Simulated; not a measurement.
**CsCl-type TbTe**

Computed with an electronic-structure code (plane waves, PAW, 420 eV cutoff): PBEsol, scalar-relativistic, collinear spin, Γ-centred 8×8×8 mesh, 0.05 eV Gaussian smearing; PAW files: the program's generated set soft_2.

```cif
data_structure
_symmetry_space_group_name_H-M 'Pm-3m'
_symmetry_Int_Tables_number 221
_cell_length_a 3.6822
_cell_length_b 3.6822
_cell_length_c 3.6822
_cell_angle_alpha 90.000
_cell_angle_beta 90.000
_cell_angle_gamma 90.000
_cell_volume 49.93
loop_
_atom_site_label
_atom_site_type_symbol
_atom_site_symmetry_multiplicity
_atom_site_Wyckoff_symbol
_atom_site_fract_x
_atom_site_fract_y
_atom_site_fract_z
_atom_site_occupancy
Tb1 Tb 1 a 0.00000 0.00000 0.00000 1
Te1 Te 1 b 0.50000 0.50000 0.50000 1
```

The start was a prototype's sites filled with these elements. The Crystallography Open Database lists the compound in space group Fm-3m (rock salt), so this is a trial structure.

Magnetic state: ferromagnetic, site spin moments Tb 5.96 μB.

The pressure at this geometry is 3.7 GPa.

Q: Which orbitals carry the states at the Fermi level, and how many states are there?

A: Within 0.1 eV of it: Tb 4f 84 %, Tb 5d 14 % (shares among the projected shells). The density of states at the Fermi level is about 8.1 states/eV per cell, averaged over 0.3 eV.

Density of states (tetrahedra, averaged over 0.4 eV; states/eV per cell of 2 atoms; energy in eV from the Fermi level):

```json
{"E (eV)": "-6.45", "DOS": "0.0"}
{"E (eV)": "-6.05", "DOS": "0.3"}
{"E (eV)": "-5.65", "DOS": "0.6"}
{"E (eV)": "-5.25", "DOS": "1.5"}
{"E (eV)": "-4.85", "DOS": "2.4"}
{"E (eV)": "-4.45", "DOS": "6.3"}
{"E (eV)": "-4.05", "DOS": "10.4"}
{"E (eV)": "-3.65", "DOS": "2.0"}
{"E (eV)": "-3.25", "DOS": "2.8"}
{"E (eV)": "-2.85", "DOS": "1.3"}
{"E (eV)": "-2.45", "DOS": "1.3"}
{"E (eV)": "-2.05", "DOS": "1.7"}
{"E (eV)": "-1.65", "DOS": "1.6"}
{"E (eV)": "-1.25", "DOS": "0.4"}
{"E (eV)": "-0.85", "DOS": "0.2"}
{"E (eV)": "-0.45", "DOS": "0.9"}
{"E (eV)": "-0.05", "DOS": "6.9"}
{"E (eV)": "0.35", "DOS": "10.6"}
{"E (eV)": "0.75", "DOS": "3.1"}
{"E (eV)": "1.15", "DOS": "1.0"}
{"E (eV)": "1.55", "DOS": "1.5"}
{"E (eV)": "1.95", "DOS": "1.6"}
{"E (eV)": "2.35", "DOS": "2.1"}
{"E (eV)": "2.75", "DOS": "2.3"}
{"E (eV)": "3.15", "DOS": "1.5"}
{"E (eV)": "3.55", "DOS": "1.5"}
{"E (eV)": "3.95", "DOS": "1.4"}
{"E (eV)": "4.35", "DOS": "1.8"}
{"E (eV)": "4.75", "DOS": "1.7"}
{"E (eV)": "5.15", "DOS": "2.0"}
{"E (eV)": "5.55", "DOS": "2.5"}
{"E (eV)": "5.95", "DOS": "2.1"}
```

Without a U the open 4f shell is pinned at the Fermi level, an artefact: in the real crystal it splits into occupied and empty levels away from it, and its large orbital moment is missing here. Scalar-relativistic only: spin–orbit splittings of the heavy atoms' levels are missing. The run wasn't fully tested for a lower electronic state. Site moments are of spin, integrated over atomic spheres. No antiparallel order was tried.

A lower state of the open shells can't be excluded, and forces and pressures are less sure for it.

The run behind this (2 atoms in its input, 3 SCF iterations) took 12 s of wall time on 4 threads (processor not recorded). The program was a development build.
